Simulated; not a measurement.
## Relaxation: NaVW₂Cl₆

Launch command:

```bash
dft run input.yaml --threads 2 --pin off --max-ram 4096MiB --backend cpu --events-out ev --progress --plain --runs-dir out
```

Input:

```yaml
crystal:
  lattice:
    - [6.59155, 0.0, 0.0]
    - [3.25993, 5.740714, 0.0]
    - [0.0, 0.0, 12.419598]
  atoms:
    - { symbol: W, position: [0.542877, 0.541815, 0.377633], spin: 1.0 }
    - { symbol: W, position: [0.878413, 0.872968, 0.161014], spin: 1.0 }
    - { symbol: Na, position: [0.536669, 0.542019, 0.051473], spin: 0.0 }
    - { symbol: V, position: [0.206127, 0.21206, 0.274569], spin: 2.0 }
    - { symbol: Cl, position: [0.90941, 0.353604, 0.166024], spin: 0.0 }
    - { symbol: Cl, position: [0.047135, 0.044502, 0.37117], spin: 0.0 }
    - { symbol: Cl, position: [0.5026, 0.04766, 0.373565], spin: 0.0 }
    - { symbol: Cl, position: [0.358103, 0.356543, 0.168917], spin: 0.0 }
    - { symbol: Cl, position: [0.364463, 0.890514, 0.16755], spin: 0.0 }
    - { symbol: Cl, position: [0.03405, 0.514054, 0.366788], spin: 0.0 }
kpoints:
  mp_grid: { grid: [3, 3, 1], shift: [0.0, 0.0, 0.0] }
magnetization:
  spin_polarized: true
scf:
  occupations: { method: fermi_dirac }
  lower_state_search: "off"
hamiltonian:
  pseudopotentials: { kind: paw }
  xc: r2scan
basis:
  ecutwfc: 500
  fft_grid_basis: typed
relax:
  max_steps: 80
output:
  forces: true
  stress: true
  eigenvalues: true
  populations: true
  elf: true
  write_potential: true
  volumetric_format: npy
  dos:
    e_range: [-12, 8]
    de: 0.05
    projected: { site_lists: { Cl: [Cl], Na: [Na], V: [V], W: [W] } }
    method: { smearing: { sigma: 0.1, scheme: gaussian } }
  bader: false
checkpoint:
  read: saved_state
```

Origin of the cell: a slab in vacuum, so it need not be a known compound.

The smearing width isn't typed, so it takes its default of 0.1 eV.

The saved state is a converged single point of the same cell. Its moments changed on the way.

Steps:

```json
{"step": "1", "ΔF (meV/atom)": "0.0", "max force component (eV/Å)": "3.400", "SCF iterations": "22", "step was": "accepted"}
{"step": "2", "ΔF (meV/atom)": "-182.8", "max force component (eV/Å)": "0.596", "SCF iterations": "32", "step was": "accepted"}
{"step": "3", "ΔF (meV/atom)": "-228.7", "max force component (eV/Å)": "0.952", "SCF iterations": "21", "step was": "accepted"}
{"step": "4", "ΔF (meV/atom)": "-292.4", "max force component (eV/Å)": "1.172", "SCF iterations": "13", "step was": "accepted"}
{"step": "5", "ΔF (meV/atom)": "-350.3", "max force component (eV/Å)": "0.811", "SCF iterations": "10", "step was": "accepted"}
{"step": "6", "ΔF (meV/atom)": "-392.1", "max force component (eV/Å)": "0.706", "SCF iterations": "9", "step was": "accepted"}
{"step": "7", "ΔF (meV/atom)": "-448.1", "max force component (eV/Å)": "0.730", "SCF iterations": "9", "step was": "accepted"}
{"step": "8", "ΔF (meV/atom)": "-508.6", "max force component (eV/Å)": "0.766", "SCF iterations": "9", "step was": "accepted"}
{"step": "9", "ΔF (meV/atom)": "-572.9", "max force component (eV/Å)": "0.895", "SCF iterations": "9", "step was": "accepted"}
{"step": "10", "ΔF (meV/atom)": "-625.0", "max force component (eV/Å)": "0.706", "SCF iterations": "9", "step was": "accepted"}
{"step": "11", "ΔF (meV/atom)": "-655.9", "max force component (eV/Å)": "0.400", "SCF iterations": "8", "step was": "accepted"}
{"step": "12", "ΔF (meV/atom)": "-669.2", "max force component (eV/Å)": "0.207", "SCF iterations": "9", "step was": "accepted"}
{"step": "13", "ΔF (meV/atom)": "-674.9", "max force component (eV/Å)": "0.139", "SCF iterations": "9", "step was": "accepted"}
{"step": "14", "ΔF (meV/atom)": "-678.1", "max force component (eV/Å)": "0.135", "SCF iterations": "10", "step was": "accepted"}
{"step": "15", "ΔF (meV/atom)": "-678.9", "max force component (eV/Å)": "0.106", "SCF iterations": "7", "step was": "accepted"}
{"step": "16", "ΔF (meV/atom)": "-679.3", "max force component (eV/Å)": "0.034", "SCF iterations": "6", "step was": "accepted"}
{"step": "17", "ΔF (meV/atom)": "-679.3", "max force component (eV/Å)": "0.058", "SCF iterations": "11", "step was": "accepted"}
{"step": "18", "ΔF (meV/atom)": "-679.5", "max force component (eV/Å)": "0.018", "SCF iterations": "8", "step was": "accepted"}
{"step": "19", "ΔF (meV/atom)": "-679.6", "max force component (eV/Å)": "0.034", "SCF iterations": "10", "step was": "accepted"}
{"step": "20", "ΔF (meV/atom)": "-679.7", "max force component (eV/Å)": "0.024", "SCF iterations": "9", "step was": "accepted"}
{"step": "21", "ΔF (meV/atom)": "-679.8", "max force component (eV/Å)": "0.014", "SCF iterations": "9", "step was": "accepted"}
{"step": "22", "ΔF (meV/atom)": "-679.8", "max force component (eV/Å)": "0.010", "SCF iterations": "8", "step was": "rejected"}
{"step": "23", "ΔF (meV/atom)": "-679.8", "max force component (eV/Å)": "0.014", "SCF iterations": "8", "step was": "accepted"}
{"step": "24", "ΔF (meV/atom)": "-679.8", "max force component (eV/Å)": "0.010", "SCF iterations": "8", "step was": "rejected"}
{"step": "25", "ΔF (meV/atom)": "-679.8", "max force component (eV/Å)": "0.003", "SCF iterations": "7", "step was": "accepted"}
```

The starting structure.

Space group P1 (No. 1); the run's cell has a = 6.592 Å, b = 6.602 Å, c = 12.420 Å, α = 90.00°, β = 90.00°, γ = 60.41°. Shortest distances: Cl–V 2.08 Å, Cl–Na 2.47 Å, Cl–Cl 2.97 Å, Cl–W 3.15 Å.

After:

Space group P1 (No. 1); the run's cell has a = 6.592 Å, b = 6.602 Å, c = 12.420 Å, α = 90.00°, β = 90.00°, γ = 60.41°. Shortest distances: Cl–W 2.40 Å, Cl–V 2.46 Å, Cl–Na 2.61 Å, Cl–Cl 3.22 Å, V–W 3.30 Å.

```xyz
10
Lattice="6.5915 0.0000 0.0000 3.2599 5.7407 0.0000 0.0000 0.0000 12.4196" Properties=species:S:1:pos:R:3 pbc="T T T"
W     5.3858    3.8815    4.4632
W     8.3043    4.8472    2.3384
Na    5.2165    2.7437    0.7093
V     1.9924    1.2318    3.3107
Cl    7.7499    2.2952    1.2515
Cl    0.1958   -0.3835    3.9260
Cl    3.0375    0.1718    5.3514
Cl    4.2555    2.2377    3.0781
Cl    6.0442    5.2635    1.4839
Cl    0.9527    2.8309    4.8719
```

- Free energy lowered by: 679.8 meV/atom
- Final pressure: 0.72 GPa
- Relaxation steps listed: 25
- Gap on the mesh: 0.98 eV
- Site moments at the end (small spheres, which read low): W1 +2.2, W2 +2.5, V4 +2.5 μB
- Total moment: 11.99 μB

Caveats: no dipole correction across the slab; no spin-orbit coupling, though heavy elements are present; stress and pressure are means over slab and vacuum; the SCF threshold is looser than advised for a stress; the exchange-correlation potential is rough where the density is thin; the magnetic state was chosen at the start cell and may not be the lowest after relaxing.

Time: 47 min on 2 threads of Intel(R) Xeon(R) Platinum 8375C CPU @ 2.90GHz (Ice Lake), with other jobs on the host, peak memory 2 GiB, from a saved density.
